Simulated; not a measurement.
The calculation used an electronic-structure code, DFT PBE, scalar-relativistic, plane waves, PAW, and for the lanthanide a 4f-in-core norm-conserving potential. Settings: cutoff 770 eV, Γ-centred meshes spaced at most about 0.3 Å⁻¹, and about 0.25 Å⁻¹ or finer for metals (2π included), Gaussian smearing. No spin polarisation.

These are static total energies at zero pressure.

Compare these two cells of ErSi₂, each relaxed at this level.

A. Space group P6_3/mmc (No. 194), hexagonal, a = 4.902 Å, c = 5.614 Å. Around Er lie 5 Si at 2.81–2.83 Å and 6 Si at 3.16 Å; Si on a site of symmetry -6m2 is surrounded by 5 Er at 2.81–2.83 Å and 6 Si at 3.16 Å; Si on a site of symmetry -3m has 2 Si at 2.81 Å, 6 Er at 3.16 Å and 6 Si at 3.16 Å.

B. Space group P6/mmm (No. 191), hexagonal, a = 4.090 Å, c = 3.877 Å. Er has 12 Si at 3.06 Å; around Si lie 3 Si at 2.36 Å and 6 Er at 3.06 Å.

Problem. Which is lower in energy, and by how much?

Solution. B is lower, by 0.39 eV/atom. A has the Ni2In type, space group P6_3/mmc (No. 194), 19.5 Å³/atom and no gap on its mesh; B has the AlB2 type, space group P6/mmm (No. 191), 18.7 Å³/atom and no gap. Counting Si atoms around Er (those within 1.25 times the shortest such distance or 1.15 times the sum of covalent radii, 1.27 where that leaves under three; a plus sign parts nearer from farther groups), A has Er 5+6 and B has Er 12. B holds Si–Si nets (shortest 2.36 Å); in A the shortest Si–Si distance is 2.81 Å, near bonding range too. The denser one is the lower, and pressure would at first widen the difference. Origin: A, invented; B, invented, matching a Materials Project cell.

Cells relaxed within their symmetry can be saddle points.

The lanthanide is trivalent by construction, without f bands, f moments or other valences.
